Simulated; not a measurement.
SrTe, CsCl type, relaxed with r2SCAN in a plane-wave code. The symmetry is Pm-3m (No. 221, cubic); a = 4.079 Å in the conventional setting, 33.93 Å³ an atom. Sr is surrounded by 8 Te at 3.53 Å; Te is surrounded by 8 Sr at 3.53 Å.

The axes x, y and z are those of this cell:
```
Sr Te
1.0
     4.07897    0.00000    0.00000
     0.00000    4.07897    0.00000
     0.00000    0.00000    4.07897
Sr Te
1 1
Cartesian
  0.0000 0.0000 0.0000
  2.0395 2.0395 2.0395
```

Unstrained: The PBE gap is direct at M: 0.472 eV. r2SCAN gives a direct gap of 0.908 eV at M. The HSE06 gap is direct at M: 1.082 eV. Meshes: PBE 6×6×6, r2SCAN 6×6×6, HSE06 4×4×4. Strains are changes of length per length. After each strain the atoms were relaxed again with r2SCAN in this cell and within any symmetry left, so distortions that break it or need a larger cell weren't tested; points keep the names that they have in the unstrained zone. Note: simulated data, non-magnetic, for a generated structure that need not be the stable one.

Q: Apply uniaxial +0.66 % along [111], other directions held. How far does the gap move, against the unstrained cell?

A: PBE: the gap goes from 0.472 to 0.483 eV (+0.011 eV). r2SCAN: the gap goes from 0.908 to 0.918 eV (+0.011 eV). HSE06: the gap goes from 1.082 to 1.092 eV (+0.010 eV). The r2SCAN energy rises by 0.2 meV an atom.

Q: One strain changed the r2SCAN stress by xx +4.82, yy +4.82, zz +4.82 GPa (compression positive) and the gap by -0.184 eV (PBE), -0.183 eV (r2SCAN), -0.175 eV (HSE06). Which kind of strain was it, and roughly how large?

A: Isotropic -3.34 % on every length. The pattern of the stress gives the kind; the size needs the stiffness, so it is an estimate.

Q: For epitaxial -0.98 % in the xy plane, how far does the free direction move, and what happens to the gap?

A: The normal strain at zero normal stress is +0.07 %, 0.07 of the in-plane strain with the sign turned. PBE: the gap goes from 0.472 to 0.394 eV (-0.079 eV). r2SCAN: the gap goes from 0.908 to 0.827 eV (-0.080 eV). HSE06: the gap goes from 1.082 to 1.004 eV (-0.078 eV).

Spin-orbit coupling is left out, which matters wherever the heavy atoms make up the band edges.

The meshes of the hybrids are coarse, so their gaps aren't converged to the digits shown.

Cost: 15 timed runs behind this (inputs of 2 atoms) needed 1.9 s to 1.7 min of wall time each (median 5.1 s), on 2 to 4 threads of Arm Neoverse V1 (where recorded). For example: PBE band structure, 1.9 s on 2 threads; PBE single point (3 runs), 3.2 to 5.1 s each on 4 threads; PBE relaxation, 4.2 s on 2 threads; r2SCAN relaxation, 5.1 s on 2 threads; r2SCAN single point (4 runs), 2.5 to 8.8 s each on 2 to 4 threads; HSE06 single point (4 runs), 27 s to 1.7 min each on 2 to 4 threads. The times give a sense of scale, and aren't a controlled comparison. Some hosts were shared, so the times are rough. The program was a development build.
